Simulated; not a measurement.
All numbers below come from DFT PBE, scalar-relativistic, plane waves, PAW. All cells share a 420 eV cutoff and Γ-centred k meshes spaced about 0.3 Å⁻¹ or finer (0.25 for metals, 2π included). No spin polarisation in the final relaxations.

These are static total energies at zero pressure. All come from trial cells, and lower structures may exist.

Question: These unrelaxed guesses for VMoN2 are each relaxed within their symmetry. Order them by the energy at which they end, lowest first.
A.

```
V Mo N
1.0
     1.52898    0.88276    5.55671
    -1.52898    0.88276    5.55671
     0.00000   -1.76551    5.55671
V Mo N
1 1 2
Direct
  0.16670 0.16670 0.16670
  0.00000 0.00000 0.00000
  0.75170 0.75170 0.75170
  0.58170 0.58170 0.58170
```

B.

```
V Mo N
1.0
     2.99518    0.00000    0.00000
    -1.49759    2.59391    0.00000
     0.00000    0.00000    5.79208
V Mo N
1 1 2
Cartesian
  0.0000 0.0000 0.0000
  0.0000 0.0000 2.8960
  0.0000 1.7293 4.3151
  0.0000 1.7293 1.4770
```

C.

```
V Mo N
1.0
     3.10917    0.00000    0.00000
    -1.55459    2.69262    0.00000
     0.00000    0.00000    5.37518
V Mo N
1 1 2
Cartesian
  0.0000 0.0000 0.0000
  0.0000 0.0000 2.6876
  1.5546 0.8975 4.0314
  0.0000 1.7951 1.3438
```

Answer: B (ends in P-6m2, 0 meV/atom), C (ends in P-3m1, 17 meV/atom), A (ends in R3m, 99 meV/atom).

With atoms moved at random, P-6m2 came back. Without a clear test, and held by symmetry: P-3m1 and R3m. Some candidate types were left out of the draw beforehand, so a known form may be missing.

Timing: 6 of the runs behind this (PBE cell relaxation; inputs of 4 atoms) took 18 to 87 s of wall time each (median 42 s), on one thread of Intel Xeon Platinum 8488C (Sapphire Rapids). Launch command: `dft run input.yaml --threads 1 --pin off --max-ram 2560MiB --backend cpu --events-out ev --progress --plain --runs-dir out`. The hosts were shared, so the times are rough. The program was a development build.
